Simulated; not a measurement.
The calculation used DFT PBE, scalar-relativistic, plane waves, PAW, and for the lanthanide a 4f-in-core norm-conserving potential. All cells share a 690 eV cutoff and Γ-centred k meshes spaced at most about 0.3 Å⁻¹ (about 0.25 or finer for metals, 2π included). No spin polarisation in the final relaxations.

All energies are static (0 K, no zero-point motion). All come from trial cells, and lower structures may exist.

**Question.** Order these relaxed structures of Ho4Pt by energy, lowest first, with the energy over the lowest of them.
A.

Space group P-43m (No. 215). a = 5.474 Å, b = 5.474 Å, c = 5.474 Å, α = 90.00°, β = 90.00°, γ = 90.00°
```json
{"atom": "Ho", "site": "4e", "symmetry": ".3m", "x": "0.2775", "y": "0.7225", "z": "0.7225"}
{"atom": "Pt", "site": "1a", "symmetry": "-43m", "x": "0.0000", "y": "0.0000", "z": "0.0000"}
```

B.

Space group Im-3m (No. 229). a = 6.732 Å, b = 6.732 Å, c = 6.732 Å, α = 90.00°, β = 90.00°, γ = 90.00°
| atom | site | symmetry | x | y | z |
| --- | --- | --- | --- | --- | --- |
| Ho | 8c | .-3m | 0.2500 | 0.7500 | 0.2500 |
| Pt | 2a | m-3m | 0.0000 | 0.0000 | 0.0000 |

**Answer.** B (0 meV/atom), A (145 meV/atom). Forms: B Im-3m; A P-43m. Counting all near atoms (those within 1.25 times the shortest distance at each site; a plus sign parts nearer from farther groups): B has Ho 2+6, Pt 8; A has Ho 1, Pt 4.

Spin–orbit coupling, which can matter for Pt, is left out. A magnetic state wasn't ruled out in cells without spin, among them Im-3m, P-43m. Cells relaxed within their symmetry can be saddle points. Some structure types and database cells were kept out of the candidates from the start, so a known form may be missing.

The lanthanide is trivalent by construction, without f bands, f moments or other valences.

Cost: of two of the runs behind this (PBE cell relaxation; inputs of 5 atoms), the shorter needed 3.3 min of wall time and the longer 5.5 min, on one thread of Arm Neoverse N1. Launch command: `dft run input.yaml --threads 1 --pin off --max-ram 2560MiB --backend cpu --events-out ev --progress --plain --runs-dir out`. The hosts were shared, so the times are rough. The program was a development build.
